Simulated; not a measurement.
All-electron card of LuAg

```yaml
crystal:
  lattice:
    - [3.56693, 0.00000, 0.00000]
    - [0.00000, 3.56693, 0.00000]
    - [0.00000, 0.00000, 3.56693]
  atoms:
    - { symbol: Ag, position: [0.00000, 0.00000, 0.00000] }
    - { symbol: Lu, position: [0.50000, 0.50000, 0.50000] }
```

Atom numbers follow the list: Ag1, Lu2.

The structure comes from a relaxation in the same program, started in the CsCl type, and has space group Pm-3m. Whether it is a known phase or the ground state wasn't checked.

Spin–orbit coupling is left out, though it moves levels of the heavy atoms by tenths of an eV or more.

Methods: DFT, PBE, all-electron LAPW, scalar-relativistic; DFT, PBE, PAW with the program's default frozen-core files, scalar-relativistic.

For LAPW: a Γ-centred 12×12×12 k mesh, Fermi–Dirac smearing of 0.08 eV, basis error target 0.25 meV/atom, no spin polarisation. PAW takes a cutoff of 420 eV at this cell. The runs share mesh, smearing and spin set-up. Values come from LAPW unless marked.

```yaml
Pressure_at_this_cell: -0.1 kbar
Volume_per_atom: 22.69 Å³
```

Task: Band gap: what does the calculation give?

Result: none: bands cross the Fermi level, a metal.

Task: Give the computed value. Density of states at the Fermi level (0.2 eV bin).

Result: 1.01 states/eV per cell.

Task: Predict this quantity. Bader charges (from the PAW run).

Result: Ag1 -1.41, Lu2 +1.41 e.

Task: Predict this quantity. Löwdin charges (with 0.23 e of the cell spilling out of the atomic basis, so their sizes and signs hang on that basis).

Result: Ag1 0.38, Lu2 -0.14 e.

Timing: of two timed runs behind this (inputs of 2 atoms), the shorter took 44 s of wall time and the longer 2.1 min, on one thread of Intel Xeon at 2.5 GHz (Skylake/Cascade Lake). Launch command: `dft run input.yaml --threads 1 --pin off --max-ram 2048MiB --backend cpu --events-out ev --progress --plain --runs-dir out`. The hosts were shared with other jobs. The program was a development build.
